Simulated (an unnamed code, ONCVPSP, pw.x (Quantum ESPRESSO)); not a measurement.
**P: does the ONCV potential hold in the solid?**

P, optimised norm-conserving Vanderbilt (ONCV), made with ONCVPSP 4.0.1 (PBE, scalar-relativistic). Core [Ne], reference 3s2 3p3. Waves: 3s: rc 1.45 bohr, ncon 4, nbas 7, qcut 5.5 1/bohr, 2 projectors, debl 2.3 Ha; 3p: rc 1.65 bohr, ncon 4, nbas 9, qcut 4.3 1/bohr, 2 projectors, debl 2.5 Ha; d scattering state at 0.43 Ha: rc 1.50 bohr, ncon 4, nbas 8, qcut 5.3 1/bohr, 1 projector. Local part: polynomial inside 1.40 bohr (lpopt 5, dvloc0 0 Ha). Core correction: polynomial model core, fcfact 0.25.

Atomic tests: cutoffs needed: 11 Ha and 13 Ha (the cutoffs (Ha) at which the residual kinetic energy of the hardest occupied pseudo-wave falls to 1 and 0.1 mHa per electron) The cutoffs count occupied waves only; projector 1 of the d channel, the hardest unoccupied one, needs 41 Ha at the loose tolerance.; ghost test: no bound ghost flagged; GHOST(+) flagged for s at 160.3 eV; largest excitation error: +47 meV (all-electron minus pseudo) for 3s2 3p0, out of 4 test configurations.

Crystal test: sc P in pw.x 7.5, no spin, 13³ k-points, Fermi–Dirac smearing 0.01 Ry, cutoffs 50/200 Ry. The reference is all-electron LAPW (unnamed code) with the same functional, mesh and smearing; V0 and B0 come from Birch–Murnaghan fits to the pressures at five volumes. Errors are pseudo minus all-electron; Δ is the rms difference of the E(V) curves that follow from these fits, minima aligned, over ±6 % about the mean V0. Mesh and smearing are coarse, so the numbers serve the comparison and aren't converged zero-temperature values; the lattice is a test structure that the element need not adopt.

```json
{"V (Å³/atom)": "13.890", "P all-electron (GPa)": "7.01", "P pseudo (GPa)": "7.16"}
{"V (Å³/atom)": "14.255", "P all-electron (GPa)": "3.42", "P pseudo (GPa)": "3.56"}
{"V (Å³/atom)": "14.621", "P all-electron (GPa)": "0.27", "P pseudo (GPa)": "0.41"}
{"V (Å³/atom)": "14.987", "P all-electron (GPa)": "-2.41", "P pseudo (GPa)": "-2.27"}
{"V (Å³/atom)": "15.352", "P all-electron (GPa)": "-4.62", "P pseudo (GPa)": "-4.47"}
```

All-electron: a0 = 2.447 Å (V0 = 14.66 Å³/atom), B0 = 113.3 GPa.

Pseudopotential: mean pressure error (GPa): +0.14; a0 (Å): 2.448; a0 error (%): +0.04; B0 error (%): -0.8; Δ (meV/atom): 0.5.

**Question.** At the middle volume, how do free energy and pressure move when the wave cutoff is lowered (ecutrho kept at four times it)?

**Answer.**

| cutoff (Ry) | shift of F (meV/atom) | shift of P (GPa) |
| --- | --- | --- |
| 22 | +60.1 | -1.54 |
| 30 | +10.4 | -0.30 |
| 40 | +1.9 | -0.11 |

The run at the middle volume (84 k-points, 6 iterations) took about 4.9 s on one core of a shared host (Intel(R) Xeon(R) Platinum 8488C, 192 threads, 1488 GiB, load 117).
